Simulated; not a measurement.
## LaBi: the change of pressure and energy above given cell with volume ratio

Results calculated with an electronic-structure code, not measured. Plane-wave density functional theory, PAW datasets, Gaussian smearing 0.05 eV: equation of state, the given zero-pressure cell scaled in volume with shape and atoms relaxed.

The cell before it is scaled or strained (space group Fm-3m, No. 225):
```
CELL_PARAMETERS angstrom
0.00000 3.33130 3.33130
3.33130 0.00000 3.33130
3.33130 3.33130 0.00000
ATOMIC_POSITIONS crystal
La 0.50000 0.50000 0.50000
Bi 0.00000 0.00000 0.00000
```

Settings of every row: functional r2SCAN; exact exchange fraction 0; fraction rule fixed; exchange screening 0 Å⁻¹; dispersion none; spin treatment none; moment partition spheres; spin axis none; wave cutoff 500 eV; k mesh 8x8x8.

Atom hubbard u: 0 on all atoms.

Limits: no spin-orbit coupling, which matters for these elements.

```csv
row,volume ratio,V (Å³/atom),pressure (GPa),energy above given cell (meV per atom)
1,0.96,35.49,?,?
2,0.98,36.23,1.06,2.37
3,1,36.969,-0.01,0
4,1.02,37.709,-0.98,2.35
5,1.04,38.448,-1.85,8.94
```

Question: what pressure and energy above given cell should row 1 give?

Worked fit of pressure. Take u = (V_r/V)^(2/3) − 1 with V_r = 37.339 Å³ an atom, which is twice the finite (Eulerian) strain; such expansions in the strain, on which the Birch-Murnaghan equation of state is built, carry the rest volume and the bulk modulus. The shown rows have u = 0.0203, 0.00666, -0.00655, -0.01932. Least squares give pressure = −0.508 + 73.27 × u + 195.1 × u² GPa; a straight line predicts inner rows, each left out in turn, worse (root mean square 0.049 against 0.002 GPa). All shown rows lie on it to the printed digit. The pressure vanishes at u = 0.0068, or V = 36.96 Å³ an atom, and there the bulk modulus with shape and atoms relaxed is B = −V dP/dV = (2/3)(1 + u) dP/du = 51 GPa. The withheld row has u = 0.03444, so the fit gives −0.508 + 73.27 × (0.03444) + 195.1 × (0.03444)² = 2.25 GPa.

The calculation gave 2.26 GPa. The fit lies 0.01 GPa (0.24 % of the column's range) below it, one unit of the last digit. This row lies beyond the range of the fit.

Worked fit of energy above given cell. Take u = (V_r/V)^(2/3) − 1 with V_r = 37.339 Å³ an atom, which is twice the finite (Eulerian) strain; such expansions in the strain, on which the Birch-Murnaghan equation of state is built, carry the rest volume and the bulk modulus. The shown rows have u = 0.0203, 0.00666, -0.00655, -0.01932. Least squares give energy above given cell = 0.615 − 178.69 × u + 13058 × u² meV per atom; a straight line predicts inner rows, each left out in turn, worse (root mean square 3.3 against 0.0094 meV per atom). All shown rows lie on it to the printed digit. Its lowest point lies at u = 0.0068, or V = 36.96 Å³ an atom, and the curvature there gives the bulk modulus with shape and atoms relaxed, B = (4/9)(1 + u)² E″(u)/V = 51 GPa. The withheld row has u = 0.03444, so the fit gives 0.615 − 178.69 × (0.03444) + 13058 × (0.03444)² = 9.95 meV per atom.

The calculation gave 9.98 meV per atom. The fit lies 0.03 meV per atom (0.3 % of the column's range) below it; its largest miss of a shown row is 0.00 meV per atom. This row lies beyond the range of the fit.

Run times: 5 of the runs behind this (r2SCAN single point; inputs of 2 atoms) took 1.7 to 1.8 s of wall time each (median 1.7 s), on 4 threads of Arm Neoverse V2. Launch command: `dft run input.yaml --threads 4 --pin off --max-ram 6144MiB --backend cpu --events-out ev --progress --plain --runs-dir out`. The hosts were shared, and the program was a development build.
